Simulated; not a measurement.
# Ga2PtCl4 (P4/mmm) at 3 levels of theory

One geometry, relaxed with PBE; plane waves with PAW potentials, scalar-relativistic unless the row names spin-orbit coupling. No spin polarisation but for the spin–orbit row. Gaps are the least over mesh and band path; pressure is positive in compression.

Space group P4/mmm (No. 123). a = 6.982 Å, b = 6.982 Å, c = 4.010 Å, α = 90.00°, β = 90.00°, γ = 90.00°
```json
{"atom": "Ga", "site": "2e", "symmetry": "mmm.", "x": "0.5000", "y": "0.0000", "z": "0.5000"}
{"atom": "Pt", "site": "1a", "symmetry": "4/mmm", "x": "0.0000", "y": "0.0000", "z": "0.0000"}
{"atom": "Cl", "site": "4j", "symmetry": "m.2m", "x": "0.2346", "y": "0.2346", "z": "0.0000"}
```

| level | cutoff (eV) | k mesh | gap (eV) | pressure (GPa) |
| --- | --- | --- | --- | --- |
| PBE | 420 | 4×4×8 | 1.10 | 0.0 |
| r2SCAN | 500 | 4×4×8 | 1.37 | -0.9 |
| PBE with spin-orbit coupling | 420 | 4×4×8 | 1.11 | 0.1 |

Spin-orbit coupling matters for the bands of heavy elements and enters only rows that name it.

The structure comes from a generated guess; another structure or a mixture of phases may lie lower.

Time and hardware: 5 of the runs behind this (inputs of 7 atoms) took 3.6 s to 2 min of wall time each (median 51 s), on one thread of AMD EPYC 9R45 (Zen 5). The hosts were shared, so the times are rough. The program was a development build.
